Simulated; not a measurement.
Method: DFT PBE, scalar-relativistic, plane waves, PAW. Settings: cutoff 420 eV, Γ-centred meshes spaced at most about 0.3 Å⁻¹, and about 0.25 Å⁻¹ or finer for metals (2π included), Gaussian smearing. No spin polarisation.

Each guess is relaxed in cell and atoms at zero pressure, on a coarse mesh first where it starts far from rest and then on a converged one. The steps can't lower the symmetry of the start, but it can rise. Energies are static (0 K, no zero-point motion).

Two unrelaxed guesses for Cs2Ge3:

A.

```yaml
crystal:
  lattice:
    - [-2.37960, 3.97678, 5.09503]
    - [2.37960, -3.97678, 5.09503]
    - [2.37960, 3.97678, -5.09503]
  atoms:
    - { symbol: Cs, position: [0.22408, 0.72408, 0.50000] }
    - { symbol: Cs, position: [0.77592, 0.27592, 0.50000] }
    - { symbol: Ge, position: [0.79557, 0.00000, 0.79557] }
    - { symbol: Ge, position: [0.50000, 0.50000, 0.00000] }
    - { symbol: Ge, position: [0.20443, 0.00000, 0.20443] }
```

B.

```yaml
crystal:
  lattice:
    - [-2.38578, 3.95551, 4.94228]
    - [2.38578, -3.95551, 4.94228]
    - [2.38578, 3.95551, -4.94228]
  atoms:
    - { symbol: Cs, position: [0.72450, 0.22450, 0.50000] }
    - { symbol: Cs, position: [0.27550, 0.77550, 0.50000] }
    - { symbol: Ge, position: [0.00000, 0.00000, 0.00000] }
    - { symbol: Ge, position: [0.70320, 0.50000, 0.20320] }
    - { symbol: Ge, position: [0.29680, 0.50000, 0.79680] }
```

Problem. Do they relax into the same structure? If not, which is lower?

Solution. Yes. Both fall into one structure. A: Immm at 38.6 Å³/atom → Immm at 39.2 Å³/atom; B: Immm at 37.3 Å³/atom → Immm at 39.2 Å³/atom. Conventional cell: a = 4.710 Å, b = 7.221 Å, c = 11.513 Å. Around Cs lie 8 Ge at 3.89–4.13 Å, 1 Cs at 4.03 Å and 2 Ge at 4.42 Å; Ge on a site of symmetry mmm has 4 Ge at 2.67 Å, 4 Cs at 4.13 Å and 4 Cs at 4.42 Å; Ge on a site of symmetry m2m is surrounded by 1 Ge at 2.51 Å, 2 Ge at 2.67 Å and 6 Cs at 3.89–3.95 Å.

```cif
data_structure
_symmetry_space_group_name_H-M 'Immm'
_symmetry_Int_Tables_number 71
_cell_length_a 4.7097
_cell_length_b 7.2210
_cell_length_c 11.5129
_cell_angle_alpha 90.000
_cell_angle_beta 90.000
_cell_angle_gamma 90.000
_cell_volume 391.54
loop_
_atom_site_label
_atom_site_type_symbol
_atom_site_symmetry_multiplicity
_atom_site_Wyckoff_symbol
_atom_site_fract_x
_atom_site_fract_y
_atom_site_fract_z
_atom_site_occupancy
Cs1 Cs 4 j 0.00000 0.50000 0.17504 1
Ge1 Ge 2 a 0.00000 0.00000 0.00000 1
Ge2 Ge 4 h 0.50000 0.82630 0.00000 1
```

Ends held by symmetry can be saddle points.
